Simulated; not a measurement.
Level of theory: DFT PBE, scalar-relativistic, plane waves, PAW. Cutoff 420 eV, Γ-centred meshes of about 0.25 Å⁻¹ or finer for metals and 0.3 Å⁻¹ for insulators (2π included), Gaussian smearing. No spin polarisation.

Structures of Si₂P₃, relaxed with PBE:

A.

Space group P-3m1 (No. 164). a = 3.497 Å, b = 3.497 Å, c = 22.841 Å, α = 90.00°, β = 90.00°, γ = 120.00°
```
atom  site  symmetry       x       y       z
  Si    2d       3m. 0.6667  0.3333  0.3652
  Si    2d       3m. 0.6667  0.3333  0.2624
   P    2d       3m. 0.3333  0.6667  0.0263
   P    2d       3m. 0.3333  0.6667  0.4101
   P    2c       3m. 0.0000  0.0000  0.2175
```

B.

Space group Imm2 (No. 44). a = 3.454 Å, b = 10.904 Å, c = 5.361 Å, α = 90.00°, β = 90.00°, γ = 90.00°
```csv
atom,site,symmetry,x,y,z
Si,4d,m..,0.5000,0.3337,0.5073
P,4d,m..,0.5000,0.1565,0.7375
P,2a,mm2,0.0000,0.0000,0.2602
```

C.

Space group P-3m1 (No. 164). a = 3.517 Å, b = 3.517 Å, c = 22.422 Å, α = 90.00°, β = 90.00°, γ = 120.00°
| atom | site | symmetry | x | y | z |
| --- | --- | --- | --- | --- | --- |
| Si | 2d | 3m. | 0.6667 | 0.3333 | 0.8738 |
| Si | 2d | 3m. | 0.3333 | 0.6667 | 0.0215 |
| P | 2d | 3m. | 0.6667 | 0.3333 | 0.6425 |
| P | 2d | 3m. | 0.3333 | 0.6667 | 0.5891 |
| P | 2c | 3m. | 0.0000 | 0.0000 | 0.8283 |

With PBE the energies per atom relative to A are: B +106 meV, C +137 meV.

**Question.** What do the differences become with r2SCAN (500 eV) at these PBE geometries?

**Answer.** The order stays A < B < C.

```json
{"cell": "A", "group": "P-3m1", "coarse PBE screen (meV/atom, to 10)": "0", "PBE, fine mesh (meV/atom)": "0", "r2SCAN at the PBE cell (meV/atom)": "0", "r2SCAN pressure (GPa)": "-1.3", "gap PBE (eV)": "1.10", "gap r2SCAN (eV)": "1.32"}
{"cell": "B", "group": "Imm2", "coarse PBE screen (meV/atom, to 10)": "90", "PBE, fine mesh (meV/atom)": "106", "r2SCAN at the PBE cell (meV/atom)": "102", "r2SCAN pressure (GPa)": "-1.4", "gap PBE (eV)": "0.00", "gap r2SCAN (eV)": "0.00"}
{"cell": "C", "group": "P-3m1", "coarse PBE screen (meV/atom, to 10)": "130", "PBE, fine mesh (meV/atom)": "137", "r2SCAN at the PBE cell (meV/atom)": "151", "r2SCAN pressure (GPa)": "-1.3", "gap PBE (eV)": "0.15", "gap r2SCAN (eV)": "0.35"}
```

Energies count from A, gaps are read on the mesh, and pressure is positive in compression.

Weakly bound directions are ill-defined at this level, which has no dispersion term (P-3m1 at 24.2 Å³/atom, P-3m1 at 24.0 Å³/atom), and this can change margins and order among such cells. Kohn–Sham gaps at this level usually fall short of measured ones. In Imm2 an odd number of electrons in the primitive cell allows no gap without spin; a larger cell or a magnetic state could open one. Small gaps are read on the mesh alone, and bands can cross between its points. With atoms moved at random, A came back. B and C had no clear such test and can be saddle points.

Wall-clock times, where recorded: r2SCAN single point (3 runs, 5 to 10 atoms), 85 s to 1.8 min each on one thread; PBE cell relaxation (3 runs, 5 to 10 atoms), 87 s to 5.5 min each on one thread; PBE phonon run, 21 min on 3 threads. They ran on Intel Xeon at 2.5 GHz (Skylake/Cascade Lake). Launch command of the longest: `dft run input.yaml --threads 3 --pin off --max-ram 7680MiB --backend cpu --events-out ev --progress --plain --runs-dir out`. This isn't a like-for-like benchmark. The hosts were shared, so the times are rough. The program was a development build.
